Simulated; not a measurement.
## 4 guesses for BPd3 and where they end

Level of theory: DFT PBE, scalar-relativistic, plane waves, PAW. All cells share a 420 eV cutoff and Γ-centred k meshes spaced at most about 0.3 Å⁻¹ (about 0.25 or finer for metals, 2π included). No spin polarisation in the final relaxations.

Each guess was relaxed in cell and atoms at zero pressure, within the symmetry of its start. Temperature and zero-point effects are left out. Coordination counts Pd atoms around B (those within 1.25 times the shortest such distance or 1.15 times the sum of covalent radii; a plus sign parts nearer from farther groups; the shortest distance is added where it is long for a bond).

```
guess   made from  start group  V start (Å³/atom)             end group  V end (Å³/atom)  coordination at the end  gap on mesh (eV)  E over the lowest end (meV/atom)
    1  Fe3Co type       P4/mmm               13.5                P4/mmm             13.5                    B 8+4                 0                                88
    2  Fe3Ni type        Fm-3m               13.8                     ?                ?                        ?                 ?                                 ?
    3   YPb3 type        Pm-3m               12.9  Pm-3m (Cu3Au (L1_2))             13.4          B 12 from 2.7 Å                 0                                60
    4   Li3N type       P6/mmm               12.9                P6/mmm             15.8                    B 2+6                 0                                 0
```

Guess 2 as it starts:

```yaml
crystal:
  lattice:
    - [0.00000, 3.02013, 3.02013]
    - [3.02013, 0.00000, 3.02013]
    - [3.02013, 3.02013, 0.00000]
  atoms:
    - { symbol: B, position: [0.00000, 0.00000, 0.00000] }
    - { symbol: Pd, position: [0.75000, 0.75000, 0.75000] }
    - { symbol: Pd, position: [0.25000, 0.25000, 0.25000] }
    - { symbol: Pd, position: [0.50000, 0.50000, 0.50000] }
```

Task: Predict the end of this guess and its energy over the lowest end.

Result: It ends in the BiF3 (D0_3) type, space group Fm-3m (No. 225), with a = 5.983 Å, 13.4 Å³/atom and no gap. It lies 49 meV/atom over the lowest end, above guess 4 and below guess 3. Counting Pd atoms around B, this end has B 8+6 and the lowest (guess 4) has B 2+6.

Space group Fm-3m (No. 225). a = 5.983 Å, b = 5.983 Å, c = 5.983 Å, α = 90.00°, β = 90.00°, γ = 90.00°
```tsv
atom	site	symmetry	x	y	z
B	4a	m-3m	0.0000	0.0000	0.0000
Pd	8c	-43m	0.2500	0.2500	0.7500
Pd	4b	m-3m	0.5000	0.0000	0.0000
```

Formation energies are uncorrected and refer to the elements' standard structures at the same level.

Task: Is the lowest end bound against the elements?

Result: No: its formation energy is +0.37 eV/atom. A positive value: parting into the elements would lower its energy.

For metals, differences of a few meV/atom aren't resolved. Cells relaxed within their symmetry can be saddle points. The part of the Crystallography Open Database at hand lists BPd3 in space group No. 62, which no cell shown has. Some candidate types were left out of the draw beforehand, so a known form may be missing.

Run times: 4 of the runs behind this (PBE cell relaxation; inputs of 4 atoms) needed 65 s to 7.7 min of wall time each, on one thread of Intel Xeon at 2.5 GHz (Skylake/Cascade Lake). Launch command: `dft run input.yaml --threads 1 --pin off --max-ram 2560MiB --backend cpu --events-out ev --progress --plain --runs-dir out`. The hosts were shared, so the times are rough. The program was a development build.
